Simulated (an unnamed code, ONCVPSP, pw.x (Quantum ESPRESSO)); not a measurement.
**What a changed setting does to a pw.x run (bcc Ra)**

Potential: optimised norm-conserving Vanderbilt (ONCV), ONCVPSP 4.0.1.1 (patched build), PBEsol; core [Xe] 4f14 5d10, reference 6s2 6p6 7s2; waves: 6s+7s: rc 2.85 bohr, ncon 4, nbas 9, qcut 5 1/bohr, 2 projectors; 6p: rc 3.05 bohr, ncon 4, nbas 9, qcut 5 1/bohr, 2 projectors, debl 1.2 Ha; d scattering state at 0.23 Ha: rc 2.85 bohr, ncon 3, nbas 7, qcut 3.1 1/bohr, 2 projectors, debl 2 Ha; local part: polynomial inside 2.65 bohr (lpopt 5, dvloc0 2 Ha); core correction: none. In the d channel the program set the typed energies aside and used 0.050, 2.050 Ha.

The reference run (k-mesh 9³, cutoffs 35/140 Ry, Fermi–Dirac 0.01 Ry, mixing_beta 0.4, conv_thr 1e-9, no spin) gives -0.29 GPa at 68.232 Å³/atom, where all-electron LAPW gives -0.37 GPa. This run, with its own iteration cap, changes k-mesh points per axis to 2.

```
&control
  calculation='scf', prefix='x', pseudo_dir='./', outdir='./tmp', tstress=.true., disk_io='none'
/
&system
  ibrav=0, nat=1, ntyp=1, ecutwfc=35, ecutrho=140, nbnd=12,
  occupations='smearing', smearing='fd', degauss=0.01
/
&electrons
  conv_thr=1e-09, mixing_beta=0.4, electron_maxstep=50
/
ATOMIC_SPECIES
Ra 1.0 Ra.UPF
CELL_PARAMETERS angstrom
  -2.57420247 2.57420247 2.57420247
  2.57420247 -2.57420247 2.57420247
  2.57420247 2.57420247 -2.57420247
ATOMIC_POSITIONS crystal
Ra 0.0000 0.0000 0.0000
K_POINTS automatic
2 2 2 0 0 0
```

```bash
pw.x < Ra.scf.in > Ra.scf.out
```

**Question.** How does the run end?

**Answer.** It converges in 6 iterations; the free energy moves by -729.9 meV/atom and the pressure by -4.22 GPa.

```
Message from routine setup:
     using ibrav=0 with symmetry is DISCOURAGED, use correct ibrav instead
     lattice parameter (alat)  =       8.4256  a.u.
     unit-cell volume          =     460.4524 (a.u.)^3
     number of electrons       =        10.00
     number of Kohn-Sham states=           12
     kinetic-energy cutoff     =      35.0000  Ry
     charge density cutoff     =     140.0000  Ry
     scf convergence threshold =      1.0E-09
     Exchange-correlation= PBESOL
     number of k points=     3  Fermi-Dirac smearing, width (Ry)=  0.0100
     iteration #  1     ecut=    35.00 Ry     beta= 0.40
     total energy              =     -48.80954555 Ry
     estimated scf accuracy    <       0.00226513 Ry
     iteration #  2     ecut=    35.00 Ry     beta= 0.40
     total energy              =     -48.80951350 Ry
     estimated scf accuracy    <       0.00037035 Ry
     iteration #  3     ecut=    35.00 Ry     beta= 0.40
     total energy              =     -48.80957500 Ry
     estimated scf accuracy    <       0.00001256 Ry
     iteration #  4     ecut=    35.00 Ry     beta= 0.40
     total energy              =     -48.80957627 Ry
     estimated scf accuracy    <       0.00000005 Ry
     iteration #  5     ecut=    35.00 Ry     beta= 0.40
     total energy              =     -48.80957631 Ry
     estimated scf accuracy    <       0.00000002 Ry
     iteration #  6     ecut=    35.00 Ry     beta= 0.40
     the Fermi energy is     5.5042 ev
!    total energy              =     -48.80957631 Ry
     estimated scf accuracy    <          3.9E-10 Ry
     smearing contrib. (-TS)   =      -0.00427001 Ry
     The total energy is F=E-TS. E is the sum of the following terms:
     one-electron contribution =     -12.17399624 Ry
     hartree contribution      =       7.55227786 Ry
     xc contribution           =      -6.77783928 Ry
     ewald contribution        =     -37.40574863 Ry
     convergence has been achieved in   6 iterations
          total   stress  (Ry/bohr**3)                   (kbar)     P=      -45.09
     Message from routine punch:
     Nothing written, as per user request (disk_io='none')
```

The run took about 1.2 s on one core of a shared host (Neoverse-N1, 64 threads, 124 GiB, load 56).

Quantum ESPRESSO was version 7.5.
